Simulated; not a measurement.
All numbers below come from DFT PBE, scalar-relativistic, plane waves, PAW. All cells share a 420 eV cutoff and Γ-centred k meshes spaced about 0.3 Å⁻¹ or finer (0.25 for metals, 2π included). No spin polarisation in the final relaxations.

These are static total energies at zero pressure. All come from trial cells, and lower structures may exist.

Task: Order these relaxed structures of Ti2TeAs2 by energy, lowest first, with the energy over the lowest of them.
A.

```xyz
5
Lattice="1.8351 1.0595 8.9935 -1.8351 1.0595 8.9935 0.0000 -2.1189 8.9935" Properties=species:S:1:pos:R:3 pbc="T T T"
Ti    0.0000    0.0000   16.4519
Ti    0.0000    0.0000   10.4422
Te    0.0000    0.0000   21.2402
As    0.0000    0.0000    6.0212
As    0.0000    0.0000   26.9752
```

B.

```xyz
5
Lattice="3.6654 0.0000 0.0000 -1.8327 3.1743 0.0000 0.0000 0.0000 9.3262" Properties=species:S:1:pos:R:3 pbc="T T T"
Ti    0.0000    2.1162    6.0260
Ti    0.0000    0.0000    9.0741
Te    1.8327    1.0581    4.1871
As    1.8327    1.0581    7.5245
As    0.0000    2.1162    1.1668
```

C.

```xyz
5
Lattice="3.7876 0.0000 0.0000 -1.8938 3.2801 0.0000 0.0000 0.0000 8.7866" Properties=species:S:1:pos:R:3 pbc="T T T"
Ti    0.0000    2.1868    7.0297
Ti    0.0000    0.0000    4.2316
Te    1.8938    1.0934    2.4807
As    1.8938    1.0934    5.6205
As    1.8938    1.0934    8.4171
```

D.

```xyz
5
Lattice="-2.3772 2.3772 4.4694 2.3772 -2.3772 4.4694 2.3772 2.3772 -4.4694" Properties=species:S:1:pos:R:3 pbc="T T T"
Ti    0.0000    2.3772    2.2347
Ti    2.3772    0.0000    2.2347
Te    0.0000    0.0000    0.0000
As    0.0000    0.0000    5.7229
As    0.0000    0.0000    3.2159
```

Result: A (0 meV/atom), C (59 meV/atom), B (83 meV/atom), D (135 meV/atom). Forms: A R3m; C P3m1; B P3m1; D I4/mmm. Counting As or Te atoms around Ti (for each partner element, those within 1.25 times its shortest distance or 1.15 times the sum of covalent radii, where it is the nearest in units of that sum or under 1.3; a plus sign parts groups by distance over the sum of covalent radii): A has Ti 6; C has Ti 6; B has Ti 6; D has Ti 4+4. D holds As–As pairs (shortest 2.51 Å) (bonds between like non-metal atoms; other contacts aren't counted).

No dispersion correction is applied, so the spacing and binding between layers, chains or molecules are poorly described (P3m1 at 21.7 Å³/atom), and this can change margins and order among such cells. These runs have no spin–orbit coupling, which can matter for Te. A magnetic state wasn't ruled out in cells without spin, among them I4/mmm. Cells relaxed within their symmetry can be saddle points. Some candidate types were left out of the draw beforehand, so a known form may be missing.

Run times: 8 of the runs behind this (PBE cell relaxation; inputs of 5 atoms) took 24 s to 3.7 min of wall time each (median 68 s), on one thread of Intel Xeon Platinum 8375C (Ice Lake). Launch command: `dft run input.yaml --threads 1 --pin off --max-ram 2560MiB --backend cpu --events-out ev --progress --plain --runs-dir out`. The hosts were shared, so the times are rough. The program was a development build.
